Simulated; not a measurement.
# GaN: the cost of one run

Method: DFT PBE+D3(BJ), scalar-relativistic, plane waves, PAW.

3 further runs of the same task are left out: 1 that didn't finish, 2 set aside as unsound or not needed.

## Step 1: The system as given

Symmetry: P-6m2, No. 187, hexagonal system. The conventional cell has a = 3.207 Å, b = 3.207 Å, c = 28.000 Å, α = 90.00°, β = 90.00°, γ = 120.00°. Ga (site symmetry -6m2) has 3 N at 1.85 Å as nearest neighbours. N (site symmetry -6m2) has 3 Ga at 1.85 Å as nearest neighbours.

Structure file:

```
Ga N
1.0
     3.20666    0.00000    0.00000
    -1.60333    2.77705    0.00000
     0.00000    0.00000   28.00000
Ga N
1 1
Direct
  0.33333 0.66667 0.50000
  0.66667 0.33333 0.50000
```

This sheet was relaxed beforehand with the same method; its gap on the mesh is 2.18 eV.

## Step 3: Setting up the map

Atoms count from 1 in the order of the input.

The upper layer of a bilayer is slid along a line and lifted, both layers rigid.

First coordinate, slide of the upper layer along the first surface vector, from Ga3 above Ga1: 6 values from 0.00 to 2.67 Å, periodic. Second coordinate, distance between the facing planes of atoms: 6 values from 3.50 to 5.30 Å.

Nothing else is relaxed. Energies count from the two layers apart. Points are written as (first, second).

(The set-up runs are not shown.)

## Step 4: The run at (0.53 Å, 3.50 Å)

Contents of input.yaml:

```yaml
crystal:
  lattice:
    - [3.2066588448, 0.0, 0.0]
    - [-1.6033294224, 2.7770480208, 0.0]
    - [0.0, 0.0, 17.5]
  atoms:
    - { symbol: Ga, position: [0.3333333333, 0.6666666667, 0.2571428571] }
    - { symbol: "N", position: [0.6666666667, 0.3333333333, 0.2571428571] }
    - { symbol: Ga, position: [0.5, 0.6666666667, 0.4571428571] }
    - { symbol: "N", position: [0.1666666667, 1.0, 0.4571428571] }
basis:
  ecutwfc: 420
kpoints:
  mp_grid: { grid: [9, 9, 1] }
hamiltonian:
  xc: pbe
  dispersion: d3bj
scf:
  occupations: { method: gaussian, width: 0.05 }
output:
  forces: true
  eigenvalues: true
efield:
  axis: 3
  dipole_correction: true
  ramp_width: 0.04
```

The run is started by

```bash
dft run input.yaml --threads 1 --pin off --max-ram 3072MiB --backend cpu --events-out ev --progress --plain --runs-dir out
```

**Question.** How long does this run take on 1 thread of Intel Xeon 6975P-C (Granite Rapids), shared host, and how much memory does it need?

About 6.3 s, with a peak of 0.43 GiB.
